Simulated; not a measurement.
Method: DFT PBE, scalar-relativistic, plane waves, PAW. Cutoff 420 eV, Γ-centred meshes of about 0.25 Å⁻¹ or finer for metals and 0.3 Å⁻¹ for insulators (2π included), Gaussian smearing. No spin polarisation.

Temperature and zero-point effects are left out.

Compare these two cells of Sr4LiS2, each relaxed at this level.

A.

```
CELL_PARAMETERS angstrom
4.30430 0.00000 0.00000
-2.15215 3.72763 0.00000
0.00000 0.00000 17.75999
ATOMIC_POSITIONS crystal
Li 0.00000 0.00000 0.65499
Sr 0.33333 0.66667 0.81317
Sr 0.33333 0.66667 0.26248
Sr 0.00000 0.00000 0.45408
Sr 0.00000 0.00000 0.02765
S 0.66667 0.33333 0.34973
S 0.33333 0.66667 0.10590
```

B.

```
CELL_PARAMETERS angstrom
7.44693 0.00000 0.00000
0.00000 4.28943 0.00000
-2.58723 0.00000 7.87906
ATOMIC_POSITIONS crystal
Li 0.00000 0.50000 0.00000
Sr 0.74262 0.00000 0.71875
Sr 0.24601 0.50000 0.72668
Sr 0.25738 0.00000 0.28125
Sr 0.75399 0.50000 0.27332
S 0.00000 0.00000 0.50000
S 0.50000 0.50000 0.50000
```

Task: Which is lower in energy, and by how much?

Result: B is lower, by 73 meV/atom. A has space group P3m1 (No. 156), 40.7 Å³/atom and no gap on its mesh; B has space group P2/m (No. 10), 36.0 Å³/atom and no gap. Counting Li or Sr atoms around S (for each partner element, those within 1.25 times its shortest distance or 1.15 times the sum of covalent radii, where it is the nearest in units of that sum or under 1.3; a slash parts the counts of unlike sites), A has S 4/6 and B has S 6. The denser one is the lower, and pressure would at first widen the difference. In A, around Li lie 4 Sr at 3.57–3.75 Å and 6 Li at 4.30 Å; Sr on its first site has 3 Li at 3.75 Å and 9 Sr at 4.30–4.55 Å; S on its first site is surrounded by 6 Sr at 2.93–3.10 Å; 4 more sites not described. In B, Li is surrounded by 6 Sr at 3.31–3.33 Å; Sr on its first site has 3 S at 3.02 Å, 2 Li at 3.31 Å and 9 Sr at 4.25–4.30 Å; S on its first site has 6 Sr at 3.02–3.06 Å; 2 more sites not described. Both come from trial cells of a structure search, whose lowest cell (R3m, 36.1 Å³/atom) lies 108 meV/atom below the lower of the two.

In P3m1, P2/m an odd number of electrons in the primitive cell allows no gap without spin; a larger cell or a magnetic state could open one. With atoms moved at random, A (by 181 meV/atom) fell into a lower structure. B had no clear such test and can be a saddle point. Some candidate types were left out of the draw beforehand, so a known form may be missing.

Run times: 3 of the runs behind this (PBE cell relaxation; inputs of 7 atoms) took 2.7 to 9.4 min of wall time each, on one thread of Intel Xeon Platinum 8375C (Ice Lake). Launch command: `dft run input.yaml --threads 1 --pin off --max-ram 2560MiB --backend cpu --events-out ev --progress --plain --runs-dir out`. The hosts were shared with other jobs. The program was a development build.
